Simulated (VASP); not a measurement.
The system is NdN.

```
Nd N
1.0
     0.00000    2.56600    2.56600
     2.56600    0.00000    2.56600
     2.56600    2.56600    0.00000
Nd N
1 1
Direct
  0.50000 0.50000 0.50000
  0.00000 0.00000 0.00000
```

The cell comes from a database or a generator and needn't be the stable form of this composition.

Base run:

| Property | Result |
| --- | --- |
| Program | VASP 6.6.1 |
| Functional | revPBE |
| Potentials or basis | VASP PAW PBE potentials, release 64 (Nd, N) |
| Cutoff | 520 eV |
| k mesh | 7 × 7 × 7 |
| Occupations | fermi-dirac, width 0.05 eV |
| Spin | collinear spin, ferromagnetic start |
| Starting moments | [3.0, 0.0] μB |

Its results: pressure -0.1 GPa; net moment 2.99 μB per cell; site moments Nd +2.84; N -0.14 μB.

Q: After a change of settings the same cell gave: pressure -9.0 GPa; net moment 2.98 μB per cell; site moments Nd +2.83; N -0.16 μB. Which change was it?
A. functional from revPBE to LDA
B. functional from revPBE to RPBE
C. functional from revPBE to PBEsol
D. functional from revPBE to r2SCAN

A: C.

PBEsol binds more tightly than revPBE, so the same cell stands under less pressure.

Caveats: the magnetic or orbital state may not be the lowest; the PAW data sets were made with another functional, which shifts forces and pressure a little.

Runs at the PBE level aren't shown here.

Time and hardware: 10 timed runs behind this (inputs of 2 atoms) took 2.5 to 9.7 min of wall time each (median 3.4 min), on one MPI rank of Intel Xeon Platinum 8375C (Ice Lake). Of these: LDA band structure, 2.5 min; PBEsol band structure, 3.2 min; revPBE band structure, 3.7 min; r2SCAN band structure, 9.7 min. The times give a sense of scale, and aren't a controlled comparison. The hosts were shared with other jobs.
